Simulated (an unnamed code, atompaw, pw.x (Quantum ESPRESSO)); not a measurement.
# Equation-of-state test of one PAW (atompaw) potential (B)

boron (B), PAW, made with atompaw 4.2.0.5 (PBE, scalar-relativistic). Core [He], reference 2s2 2p1. Waves: 2s (bound): rc 1.85 bohr; 2s channel at 3.45 Ry: rc 1.85 bohr; 2p (bound): rc 2.95 bohr; 2p channel at 0.25 Ry: rc 2.95 bohr; 3d channel at -0.05 Ry: rc 2.35 bohr. Local part: bessel scheme, radius 2.10 bohr. Core correction: smooth core density matched at 2.80 bohr. Augmentation charge: sinc compensation charge, radius 2.35 bohr; PAW radius 2.95 bohr; waves and projectors: modrrkj vanderbiltortho.

Crystal test: bcc B in pw.x 7.5, no spin, 18³ k-points, Fermi–Dirac smearing 0.01 Ry, cutoffs 40/400 Ry. The reference is all-electron LAPW (unnamed code) with the same functional, mesh and smearing; V0 and B0 come from Birch–Murnaghan fits to the pressures at five volumes. Errors are pseudo minus all-electron; Δ is the rms difference of the E(V) curves that follow from these fits, minima aligned, over ±6 % about the mean V0. Mesh and smearing are coarse, so the numbers serve the comparison and aren't converged zero-temperature values; the lattice is a test structure that the element need not adopt.

All-electron: a0 = 2.308 Å (V0 = 6.15 Å³/atom), B0 = 225.7 GPa.

Q: How far does the potential miss the all-electron equation of state?

A: mean pressure error (GPa): +75.78. The pressure does not cross zero within the volumes sampled, so no fit is given. The largest radius (2.95 bohr) exceeds half the bond length (1.89 bohr), so the spheres overlap, which is one possible source of error among others. This is a poor potential for the solid.

| V (Å³/atom) | P all-electron (GPa) | P pseudo (GPa) |
| --- | --- | --- |
| 5.869 | 11.78 | 87.13 |
| 6.024 | 4.93 | 80.62 |
| 6.178 | -1.02 | 74.83 |
| 6.332 | -6.17 | 69.77 |
| 6.487 | -10.61 | 65.47 |

Q: At the middle volume, how do free energy and pressure move when the wave cutoff is lowered (ecutrho held at 400 Ry)?

A:

```json
{"cutoff (Ry)": "18", "shift of F (meV/atom)": "+8.4", "shift of P (GPa)": "-0.77"}
{"cutoff (Ry)": "24", "shift of F (meV/atom)": "+4.9", "shift of P (GPa)": "-0.30"}
{"cutoff (Ry)": "32", "shift of F (meV/atom)": "+0.5", "shift of P (GPa)": "-0.14"}
```

The 8 pw.x runs together took about 26 s on one core of a shared server CPU.
